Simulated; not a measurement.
Stepwise reaction of diethylzinc with hydrogen chloride, as a gas-phase model of exchange steps in deposition or etching. ΔE in kJ/mol.

Calculated with an electronic-structure code (gas phase, PBE0-D4/def2-TZVP geometries, no zero-point term in ΔE). CCSD(T)/CBS adds triple-zeta CCSD(T) − MP2 to the extrapolated MP2 energy (def2 sets, frozen cores). This one scheme is used for every species. Functionals use def2-TZVPP. B3LYP here is the variant with VWN-RPA as its local correlation; programs differ in this. Scalar relativity is left out up to krypton. Each species was taken in one conformer, which may not be the lowest.

```json
{"step": "1", "reaction": "`C[CH2][Zn][CH2]C` + HCl → `C[CH2][Zn][Cl]` + `CC`", "PBE-D4": "-173.2", "B3LYP-D4": "-184.4", "ωB97M-V": "-183.1", "CCSD(T)/CBS": "-184.4"}
{"step": "2", "reaction": "`C[CH2][Zn][Cl]` + HCl → `[Cl][Zn][Cl]` + `CC`", "PBE-D4": "-131.8", "B3LYP-D4": "-143.4", "ωB97M-V": "-145.2", "CCSD(T)/CBS": "-150.0"}
```

By hand: ΔE of the 2 steps together at CCSD(T)/CBS.

(-184.4) + (-150.0) = -334.4 kJ/mol, or -167.2 kJ/mol a step.

In ΔE each step is higher than the one before. All are downhill at CCSD(T)/CBS. PBE-D4 differs from CCSD(T)/CBS by 11.2 to 18.2 kJ/mol a step. Isolated molecules leave out the surface, adducts and barriers. Largest T1 diagnostic: 0.013.

Wall times of runs on species here: PBE0-D4/def2-TZVP vibrational analysis (5 runs), 1.5 s to 2 min each. They ran on 2 to 4 threads of AMD EPYC 7R13 or Arm Neoverse V2 (where recorded), plus one NVIDIA H100 GPU for one of the runs. Some shared hosts and GPUs; development build.
